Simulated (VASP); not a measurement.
Runs of VASP 6.6.1 on AlGaN2. Symmetry: Pmc2_1, No. 26, orthorhombic system. The conventional cell has a = 3.174 Å, b = 5.486 Å, c = 5.143 Å, α = 90.00°, β = 90.00°, γ = 90.00°. Al (site symmetry m) is surrounded by 4 N at 1.90 to 1.91 Å. Around Ga (site symmetry m) lie 4 N at 1.96 to 1.98 Å. N (site symmetry m) is surrounded by 2 Al at 1.90 to 1.91 Å and 2 Ga at 1.96 Å. N (site symmetry m) is surrounded by 2 Al at 1.91 Å and 2 Ga at 1.97 to 1.98 Å. The cell was built by a generator and needn't be a form met in nature.

| task | level | cell | k mesh | k mesh for the DOS | occupations for the DOS | gap on the mesh (eV) | pressure (GPa) | relaxed volume (Å³/atom) | largest force (eV/Å) |
| --- | --- | --- | --- | --- | --- | --- | --- | --- | --- |
| single point | r2SCAN | Pmc2_1, 11.19 Å³/atom | 8 × 6 × 6 | - | - | 3.36 | -5.0 | - | 0.03 |
| relaxation of cell and atoms | PBE | relaxed | 8 × 6 × 6 | - | - | 2.85 | 0.0 | 11.19 | 0.01 |
| relaxation of cell and atoms | PBE | relaxed | 10 × 10 × 4 | - | - | 2.59 | 0.0 | 11.19 | 0.01 |
| single point | r2SCAN | I-42d, 11.19 Å³/atom | 8 × 8 × 8 | - | - | 3.23 | -5.0 | - | (c) |
| single point | r2SCAN | P3m1, 11.2 Å³/atom | 10 × 10 × 4 | - | - | 3.06 | -5.0 | - | (b) |
| relaxation of cell and atoms | PBE | relaxed | 8 × 8 × 8 | - | - | (a) | 0.0 | 11.19 | - |

Alike in all rows: potentials or basis VASP PAW PBE potentials, release 64 (Al, Ga_d, N); no spin polarisation; cutoff (eV) 520; smearing gaussian 0.03 eV.

**Question.** Estimate the missing entries.

**Answer.** (a) 2.71; (b) 0.04; (c) 0.02.

Caveats: the PAW data sets were made with another functional, which shifts forces and pressure a little (some runs).

A k mesh can miss the band edges, and the runs leave out spin-orbit coupling on Ga.

Wall time of the runs with 8 atoms in the input: PBE cell relaxation (3 runs), 81 s to 2 min each; r2SCAN single point (3 runs), 2.2 to 4.4 min each. They ran on 8 MPI ranks of Intel Xeon Platinum 8488C (Sapphire Rapids). Launch command: `mpirun -np 8 vasp_std > vasp.out`. Each time covers all that its run computed. The hosts were shared, so the times are rough.
